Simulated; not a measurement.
## MgS and MgSe in the caesium chloride type

Level of theory: DFT PBE, scalar-relativistic, plane waves, PAW. Settings: cutoff 420 eV, Γ-centred meshes spaced at most about 0.3 Å⁻¹, and about 0.25 Å⁻¹ or finer for metals (2π included), Gaussian smearing. No spin polarisation.

Formation energies are uncorrected and refer to the elements' standard structures at the same level.

MgS in the caesium chloride type (Pm-3m (No. 221); invented) has a = 3.276 Å, 17.58 Å³/atom, shortest distance 2.84 Å (Mg–S), formation energy -0.82 eV/atom, no gap on its mesh:

```cif
data_structure
_symmetry_space_group_name_H-M 'Pm-3m'
_symmetry_Int_Tables_number 221
_cell_length_a 3.2758
_cell_length_b 3.2758
_cell_length_c 3.2758
_cell_angle_alpha 90.000
_cell_angle_beta 90.000
_cell_angle_gamma 90.000
_cell_volume 35.15
loop_
_atom_site_label
_atom_site_type_symbol
_atom_site_symmetry_multiplicity
_atom_site_Wyckoff_symbol
_atom_site_fract_x
_atom_site_fract_y
_atom_site_fract_z
_atom_site_occupancy
Mg1 Mg 1 b 0.50000 0.50000 0.50000 1
S1 S 1 a 0.00000 0.00000 0.00000 1
```

Question: The element Se takes the place of S, and the cell is relaxed in the same type. What changes?

Answer: MgSe (invented) has a = 3.448 Å, 20.50 Å³/atom, shortest distance 2.99 Å (Mg–Se), formation energy -0.68 eV/atom, no gap on its mesh. The volume per atom changes by +16.6 % and the formation energy by +0.14 eV/atom (from unrounded values). The covalent radius goes from 1.05 Å (S) to 1.20 Å (Se), a change of +0.15 Å, and the nearest contact of that site goes from 2.84 Å (S–Mg) to 2.99 Å (Se–Mg); the electronegativity goes from 2.58 to 2.55. The lowest form of MgS computed here is another, rock salt type, Fm-3m (COD), 0.62 eV/atom lower. The lowest form of MgSe computed here is another, wurtzite type, P6_3mc (Materials Project), 0.58 eV/atom lower. The form on record in the Crystallography Open Database, in Fm-3m, lies 19 meV/atom above it.

```yaml
crystal:
  lattice:
    - [3.44798, 0.00000, 0.00000]
    - [0.00000, 3.44798, 0.00000]
    - [0.00000, 0.00000, 3.44798]
  atoms:
    - { symbol: Mg, position: [0.00000, 0.00000, 0.00000] }
    - { symbol: Se, position: [0.50000, 0.50000, 0.50000] }
```

The zero gap of MgS Pm-3m, MgSe Pm-3m may come from the functional, which often closes small gaps. The reference forms of S and Se are held partly by dispersion forces, which this level lacks. A cell with a lower form of its own composition isn't stable at this level. Some types were kept out of the candidates beforehand, so the set may lack a known form.

Replacing S with Se expands the lattice by about what the larger anion requires: the Mg–anion contact lengthens by the same 0.15 Å as the covalent radius. Since the electronegativities are nearly equal, the less negative formation energy of MgSe probably reflects weaker electrostatic attraction over longer contacts more than a change in bond polarity.

Both compounds lie far above their lowest computed forms because Mg²⁺ is too small for the eightfold site of the caesium chloride type. The anions crowd one another before the cation can reach its preferred bond length. This crowding also broadens the chalcogen p bands, which suggests why the gap shrinks or closes in compounds that are insulating in their usual forms.

The preference of MgSe for wurtzite over rock salt, by only 19 meV/atom, runs against the rock salt structure known for the bulk compound. A likely cause is PBE's tendency to underbind denser structures. Whether compression would stabilise the caesium chloride type can't be judged without enthalpies under pressure.
